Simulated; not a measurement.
A free-standing Janus 2H monolayer of ZnBrI at its r2SCAN geometry, run at 4 levels of theory. The calculation is non-magnetic, and the structure need not be a phase that has been made.

The PBE+SOC input:
```yaml
crystal:
  lattice:
    - [3.8328607865, 0.0, 0.0]
    - [-1.9164303933, 3.3193548103, 0.0]
    - [0.0, 0.0, 30.1967681584]
  atoms:
    - { symbol: Zn, position: [0.3333333333, 0.6666666667, 0.3004483231] }
    - { symbol: Br, position: [0.6666666667, 0.3333333333, 0.3534075723] }
    - { symbol: I, position: [0.6666666667, 0.3333333333, 0.2402795253] }
  periodic: [true, true, false]
kpoints:
  mp_grid: { grid: [12, 12, 1] }
  band_path:
    path:
      - [0.0, 0.0, 0.0]
      - [0.5, 0.0, 0.0]
      - [0.3333333333, 0.3333333333, 0.0]
      - [0.0, 0.5, 0.0]
    npoints: 1
hamiltonian:
  xc: pbe
scf:
  occupations: { method: fixed }
  n_extra_bands: 8
magnetization:
  noncollinear: true
  spin_orbit: true
output:
  forces: true
  stress: true
  eigenvalues: true
  write_density: true
  write_potential: true
  elf: true
  volumetric_format: npy
```

Main results, then, where recorded, the levels near the gap in eV from the Fermi energy (columns number the bands from 0), one row a point of the path (Γ, M, K, M):
```
Crystal: 3 atoms, lattice volume = 384.182 Å³
Symmetry: 6 space group operations + 6 with time reversal
Magnetic group: BNS 156.50 (UNI 1280)
```
```
Basis set: ecut = 420 eV, 7505 PW (Γ)
k-points: 19 of 144 (time reversal used)
SCF 1 converged in 10 iterations: F = -13619.947872 eV  dr2 = 2.81e-8
Free energy (F): -13619.947872 eV
Fermi energy:    -5.355007 eV
--- Forces (eV/Å), atoms counted from 1 ---
  atom   1  Zn      0.00000      0.00000      0.02744
  atom   2  Br      0.00000      0.00000      0.13471
  atom   3  I       0.00000      0.00000    -0.16215
--- 2D stress c σ (N/m, compression-positive) ---
        0.724769       0.000000       0.000000
        0.000000       0.724769       0.000000
        0.000000       0.000000       0.000000
  P = ½ c Tr σ = 0.7248 N/m
```
```tsv
band_26	band_27	band_28	band_29	band_30	band_31	band_32	band_33	band_34	band_35	band_36	band_37	band_38	band_39	band_40	band_41
-2.427	-2.427	-1.875	-1.875	-1.624	-1.624	-0.783	-0.783	0.000	0.000	1.354	1.354	4.379	4.379	4.878	4.878
-4.218	-4.218	-3.739	-3.739	-2.627	-2.627	-1.457	-1.457	-1.070	-1.070	1.089	1.089	3.490	3.490	4.930	4.930
-4.345	-4.008	-3.990	-3.650	-3.449	-3.398	-2.933	-2.610	-1.170	-1.128	1.594	1.818	3.440	3.511	6.566	6.637
-4.218	-4.218	-3.739	-3.739	-2.627	-2.627	-1.457	-1.457	-1.070	-1.070	1.089	1.089	3.490	3.490	4.930	4.930
```

With PBE+SOC the valence top lies at Γ and the conduction bottom at M, 1.09 eV higher; the smallest vertical gap, at Γ, is 1.35 eV.

**Question.** Another run on the same cell gave
```
Basis set: ecut = 420 eV, 7505 PW (Γ)
k-points: 7 of 36 (time reversal used)
SCF 1 stopped early in 4 iterations: F = -13616.461359 eV  dr2 = 1.82e-4
SCF 2 stopped early in 9 iterations: F = -13623.160245 eV  dr2 = 1.89e-6
hybrid outer 1: dexx = +1.655e-2 eV, tail = 6.15e-5 eV
SCF 3 converged in 7 iterations: F = -13623.159730 eV  dr2 = 5.81e-10
hybrid outer 2: dexx = +1.054e-6 eV, tail = 2.80e-8 eV, Δε = 3.83e-3 eV, ΔF = 2.88e-2 eV/Å
SCF 4 converged in 3 iterations: F = -13623.159730 eV  dr2 = 1.49e-10
hybrid outer 3: dexx = +4.364e-10 eV, tail = 3.41e-10 eV, Δε = 3.41e-5 eV, ΔF = 2.07e-4 eV/Å
Free energy (F): -13623.159730 eV
Fermi energy:    -6.354249 eV
--- Forces (eV/Å), atoms counted from 1 ---
  atom   1  Zn      0.00000      0.00000      0.01020
  atom   2  Br      0.00000      0.00000    -0.02043
  atom   3  I       0.00000      0.00000      0.01022
--- 2D stress c σ (N/m, compression-positive) ---
        0.136285       0.000000       0.000000
        0.000000       0.136285       0.000000
        0.000000       0.000000       0.000000
  P = ½ c Tr σ = 0.1363 N/m
```
```tsv
band_13	band_14	band_15	band_16	band_17	band_18	band_19	band_20
-2.056	-1.648	-1.648	0.000	0.000	2.673	5.631	6.073
-4.091	-3.777	-2.484	-1.032	-0.982	2.409	4.693	6.284
-4.125	-3.544	-3.522	-2.724	-0.883	3.089	4.725	8.102
-4.091	-3.777	-2.484	-1.032	-0.982	2.409	4.693	6.284
```
Which level of theory and mesh gave it?

**Answer.** It is HSE06, judged by the exchange loop and the size of the gap (a near hybrid could fit too), on 6×6×1; the blocks that differ from the first input, but for the band path:
```yaml
kpoints:
  mp_grid: { grid: [6, 6, 1] }
hamiltonian:
  xc: hse06
scf:
  occupations: { method: fixed }
  n_extra_bands: 4
```
(magnetization left out)
With HSE06 the valence top lies at Γ and the conduction bottom at M, 2.41 eV higher; the smallest vertical gap, at Γ, is 2.67 eV. The mean stress, +0.1 N/m, is small, and the program warns that its thresholds are loose for a hybrid's stress.

**Question.** Another run on the same cell gave
```
Basis set: ecut = 420 eV, 7505 PW (Γ)
k-points: 7 of 36 (time reversal used)
SCF 1 stopped early in 7 iterations: F = -13619.942443 eV  dr2 = 8.21e-5
SCF 2 stopped early in 8 iterations: F = -13619.766260 eV  dr2 = 2.19e-6
hybrid outer 1: dexx = +1.693e-2 eV, tail = 6.32e-5 eV
SCF 3 converged in 4 iterations: F = -13619.765729 eV  dr2 = 1.82e-8
hybrid outer 2: dexx = +1.183e-6 eV, tail = 6.91e-8 eV, Δε = 3.41e-3 eV
Free energy (F): -13619.765729 eV
Fermi energy:    -5.930665 eV
```
```tsv
band_26	band_27	band_28	band_29	band_30	band_31	band_32	band_33	band_34	band_35	band_36	band_37	band_38	band_39	band_40	band_41
-2.689	-2.689	-2.117	-2.117	-1.863	-1.863	-0.837	-0.837	0.000	0.000	2.279	2.279	5.204	5.204	5.653	5.653
-4.640	-4.640	-4.117	-4.117	-2.924	-2.924	-1.636	-1.636	-1.187	-1.187	2.004	2.004	4.281	4.281	5.871	5.871
-4.742	-4.390	-4.375	-4.071	-3.764	-3.759	-3.277	-2.911	-1.316	-1.275	2.569	2.792	4.276	4.347	7.652	7.716
-4.640	-4.640	-4.117	-4.117	-2.924	-2.924	-1.636	-1.636	-1.187	-1.187	2.004	2.004	4.281	4.281	5.871	5.871
```
Which level of theory and mesh gave it?

**Answer.** It is HSE06+SOC, judged by the exchange loop and the size of the gap (a near hybrid could fit too), on 6×6×1; the blocks that differ from the first input, but for the band path:
```yaml
kpoints:
  mp_grid: { grid: [6, 6, 1] }
hamiltonian:
  xc: hse06
output:
  eigenvalues: true
```
The HSE06+SOC gap is indirect, 2.00 eV (Γ to M), below the direct gap of 2.28 eV at Γ.

PBE0. Against the first input these blocks differ (the band path and keys that only write files left aside):
```yaml
kpoints:
  mp_grid: { grid: [6, 6, 1] }
hamiltonian:
  xc: pbe0
scf:
  occupations: { method: fixed }
  n_extra_bands: 4
```
(magnetization left out)

```
Basis set: ecut = 420 eV, 7505 PW (Γ)
k-points: 7 of 36 (time reversal used)
SCF 1 stopped early in 4 iterations: F = -13616.461156 eV  dr2 = 1.75e-4
Exchange kernel: α = 0.2500, full range, Wigner–Seitz truncation, v(0) = 19586.8521 eV·Å³, q-mesh 6×6×1
SCF 2 stopped early in 8 iterations: F = -13622.240792 eV  dr2 = 4.88e-6
hybrid outer 1: dexx = +2.281e-2 eV, tail = 7.47e-5 eV
SCF 3 converged in 6 iterations: F = -13622.240375 eV  dr2 = 4.18e-10
hybrid outer 2: dexx = +1.206e-6 eV, tail = 4.23e-8 eV, Δε = 3.95e-3 eV, ΔF = 1.48e-2 eV/Å
SCF 4 converged in 2 iterations: F = -13622.240375 eV  dr2 = 2.41e-10
hybrid outer 3: dexx = +5.637e-10 eV, tail = 6.76e-10 eV, Δε = 5.60e-5 eV, ΔF = 2.73e-4 eV/Å
Free energy (F): -13622.240375 eV
Fermi energy:    -6.707357 eV
--- Forces (eV/Å), atoms counted from 1 ---
  atom   1  Zn      0.00000      0.00000      0.00841
  atom   2  Br      0.00000      0.00000    -0.02842
  atom   3  I       0.00000      0.00000      0.01999
--- 2D stress c σ (N/m, compression-positive) ---
        0.078765       0.000000       0.000000
        0.000000       0.078765       0.000000
        0.000000       0.000000       0.000000
  P = ½ c Tr σ = 0.0788 N/m
```
```tsv
band_13	band_14	band_15	band_16	band_17	band_18	band_19	band_20
-2.092	-1.665	-1.665	0.000	0.000	3.344	6.244	6.659
-4.145	-3.822	-2.512	-1.054	-0.993	3.100	5.385	6.987
-4.189	-3.593	-3.562	-2.768	-0.902	3.795	5.426	8.823
-4.145	-3.822	-2.512	-1.054	-0.993	3.100	5.385	6.987
```

With PBE0 the valence top lies at Γ and the conduction bottom at M, 3.10 eV higher; the smallest vertical gap, at Γ, is 3.34 eV. The mean stress, +0.1 N/m, is small, and the program warns that its thresholds are loose for a hybrid's stress.

The hybrids run on coarser meshes, which limits their stresses and small splittings of levels.

Totals of different functionals, or with and without spin-orbit coupling, can't be compared.

Only the levels marked +SOC include spin-orbit coupling.

The meshes of the hybrids are coarse, so their gaps aren't converged to the digits shown.

For some runs the program warns that the potential is rough where the density is thin, which bears on empty states near the vacuum.

Run times: 7 timed runs behind this (inputs of 3 atoms) took 7.7 s to 12 min of wall time each (median 46 s), on 4 threads of Arm Neoverse V2. For example: PBE band structure, 7.7 s; PBE relaxation, 38 s; r2SCAN relaxation, 46 s; HSE06 single point, 2.8 min; PBE0 single point, 2.9 min. Launch command: `dft run input.yaml --threads 4 --pin off --max-ram 5529MiB --backend cpu --events-out ev --progress --plain --runs-dir out`. The times give a sense of scale, and aren't a controlled comparison. The hosts were shared with other jobs. The program was a development build.
